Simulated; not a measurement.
Method: DFT PBE, scalar-relativistic, plane waves, PAW. All cells share a 420 eV cutoff and Γ-centred k meshes spaced at most about 0.3 Å⁻¹ (about 0.25 or finer for metals, 2π included). Spin is collinear in cells that carry moments; the others ran without spin or lost their moments.

Temperature and zero-point effects are left out.

Compare these two cells of HfVSe₄, each relaxed at this level.

A. (opposed moments near 1.0 μB on the magnetic atoms; signs in the order of the file 0 0 + − 0 0 0 0 0 0 0 0)

```
CELL_PARAMETERS angstrom
3.52857 0.00000 0.00000
-1.76428 3.05583 0.00000
0.00000 0.00000 28.26997
ATOMIC_POSITIONS crystal
Hf 0.00000 0.00000 0.75000
Hf 0.00000 0.00000 0.25000
V 0.00000 0.00000 0.00000
V 0.00000 0.00000 0.50000
Se 0.66667 0.33333 0.81087
Se 0.33333 0.66667 0.94505
Se 0.33333 0.66667 0.05495
Se 0.66667 0.33333 0.18913
Se 0.66667 0.33333 0.31087
Se 0.33333 0.66667 0.44505
Se 0.33333 0.66667 0.55495
Se 0.66667 0.33333 0.68913
```

B. (no moments)

```
CELL_PARAMETERS angstrom
3.52113 0.00000 0.00000
-1.76057 3.04939 0.00000
0.00000 0.00000 13.76860
ATOMIC_POSITIONS crystal
Hf 0.00000 0.00000 0.00000
V 0.00000 0.00000 0.50000
Se 0.66667 0.33333 0.12518
Se 0.33333 0.66667 0.38831
Se 0.33333 0.66667 0.61169
Se 0.66667 0.33333 0.87482
```

**Question.** Which magnetic state is lower, and by how much?

**Answer.** A is lower, by 21 meV/atom. The two are one arrangement of atoms in two magnetic states, so this is the energy between those states, with the strain that each brings. A has space group P-6m2 (No. 187), 25.4 Å³/atom and a gap of 0.12 eV on its mesh; B has space group P-6m2 (No. 187), 24.6 Å³/atom and no gap. In A, around Hf lie 6 Se at 2.67 Å; V is surrounded by 6 Se at 2.56 Å; around Se on its first site lie 3 Hf at 2.67 Å; 1 more site not described. In B, Hf has 6 Se at 2.67 Å; around V lie 6 Se at 2.55 Å; Se on its first site has 3 Hf at 2.67 Å; 1 more site not described. Both come from invented guesses. The lowest form computed isn't among them: it has Hf and V ordered on cadmium iodide sites, space group P-3m1 (No. 164), 25.4 Å³/atom and lies 78 meV/atom below the best shown.

For metals, differences of a few meV/atom aren't resolved. No dispersion correction is applied, so the spacing and binding between layers, chains or molecules are poorly described (P-6m2 at 25.4 Å³/atom, P-6m2 at 24.6 Å³/atom), and this can change margins and order among such cells. Spin–orbit coupling, which can matter for Hf, is left out. Kohn–Sham gaps at this level usually fall short of measured ones. In P-6m2 at 24.6 Å³/atom an odd number of electrons in the primitive cell allows no gap without spin; a larger cell or a magnetic state could open one. No Hubbard U is applied to the 3d shell of V. Another magnetic order may lie lower.
